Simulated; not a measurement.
The calculation used an electronic-structure code, DFT PBE, scalar-relativistic, plane waves, PAW. All cells share a 420 eV cutoff and Γ-centred k meshes spaced at most about 0.3 Å⁻¹ (about 0.25 or finer for metals, 2π included). No spin polarisation.

These are static total energies at zero pressure.

Two relaxed structures of Zr₂TiN₃:

A.

```xyz
12
Lattice="3.1155 0.0000 0.0000 -1.5577 2.6981 0.0000 0.0000 0.0000 16.1440" Properties=species:S:1:pos:R:3 pbc="T T T"
Zr    0.0000    1.7987   14.7517
Zr    0.0000    1.7987    9.4643
Zr    1.5577    0.8994    1.3923
Zr    1.5577    0.8994    6.6797
Ti    0.0000    1.7987    4.0360
Ti    1.5577    0.8994   12.1080
N     0.0000    0.0000   13.3679
N     0.0000    0.0000    2.7761
N     0.0000    0.0000    8.0720
N     0.0000    0.0000    0.0000
N     0.0000    0.0000    5.2959
N     0.0000    0.0000   10.8481
```

B.

```xyz
6
Lattice="-1.5937 1.5937 6.7438 1.5937 -1.5937 6.7438 1.5937 1.5937 -6.7438" Properties=species:S:1:pos:R:3 pbc="T T T"
Zr    0.0000    0.0000    8.9145
Zr    0.0000    0.0000    4.5730
Ti    0.0000    0.0000    0.0000
N     0.0000    0.0000   11.2745
N     0.0000    0.0000    6.7438
N     0.0000    0.0000    2.2130
```

**Question.** Which is lower in energy, and by how much?

**Answer.** B is lower, by 71 meV/atom. A has space group P6_3/mmc (No. 194), 11.3 Å³/atom and no gap on its mesh; B has Zr and Ti ordered on rock salt sites, space group I4/mmm (No. 139), 11.4 Å³/atom and no gap. In A, around Zr lie 6 N at 2.27 Å, 6 Zr at 3.12 Å and 3 Ti at 3.20 Å; around Ti lie 6 N at 2.20 Å, 6 Ti at 3.12 Å and 6 Zr at 3.20 Å; around N on a site of symmetry 3m lie 3 Ti at 2.20 Å, 3 Zr at 2.27 Å, 1 N at 2.52 Å and 1 N at 2.78 Å; 1 more site not described. In B, Zr has 6 N at 2.17–2.36 Å, 4 Ti at 3.13 Å and 8 Zr at 3.19–3.29 Å; Ti is surrounded by 6 N at 2.21–2.25 Å and 8 Zr at 3.13 Å; N on a site of symmetry 4mm has 1 Ti at 2.21 Å and 5 Zr at 2.25–2.36 Å; 1 more site not described. Both come from invented guesses. The lowest form computed isn't among them: it has Zr and Ti ordered on rock salt sites, space group P-3m1 (No. 164), 11.3 Å³/atom and lies 10 meV/atom below the best shown.

Cells relaxed within their symmetry can be saddle points. Some structure types and database cells were kept out of the candidates from the start, so a known form may be missing.
